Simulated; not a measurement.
## Turning moments in FeNi

We look at FeNi: a test cell of our own (not relaxed), with 2 atoms per cell.

```yaml
crystal:
  lattice:
    - [2.47390, 0.00000, 0.00000]
    - [0.00000, 2.47390, 0.00000]
    - [0.00000, 0.00000, 3.49870]
  atoms:
    - { symbol: Fe, position: [0.00000, 0.00000, 0.00000] }
    - { symbol: Ni, position: [0.50000, 0.50000, 0.50000] }
```

Atoms are numbered from 1 in the order listed.

The calculation used DFT, PBE, norm-conserving potentials, plane waves, scalar-relativistic in a development build ahead of 0.2.0.

- Plane-wave cutoff: 1400 eV
- k-point mesh: 2×2×2 (Γ-centred)
- Occupations: Fermi–Dirac smearing, 0.05 eV
- Valence electrons: 34

Site vectors of these older runs were integrated over wider regions than atomic spheres, and need not add up to the total.

The mesh is coarse, so energy differences (and at times their sign) aren't converged.

Spins are non-collinear; moments are vectors (x, y, z) in μB. Without spin–orbit coupling a common rotation of all moments costs nothing, so only their relative directions matter.

The default search runs further SCF cycles only where the state itself hints at a lower one. With a search on, the program may also reshape the start on open shells.

A converged state need not be the lowest one of the cell; “lowest” counts the 5 runs made.

Question: Start Fe1 (0.00, 0.00, 0.70), Ni2 (0.00, 0.00, 1.60); default search for lower states. What happens?

Answer: It converges in 22 iterations: site vectors not recorded: net moment 3.58 μB, absolute moment 3.77 μB; none of the 5 converged runs lies measurably lower.

Cost: 5 timed runs behind this (PBE single point; inputs of 2 atoms) needed 5.8 to 14 s of wall time each (median 9.7 s), on 2 threads (processor not recorded).
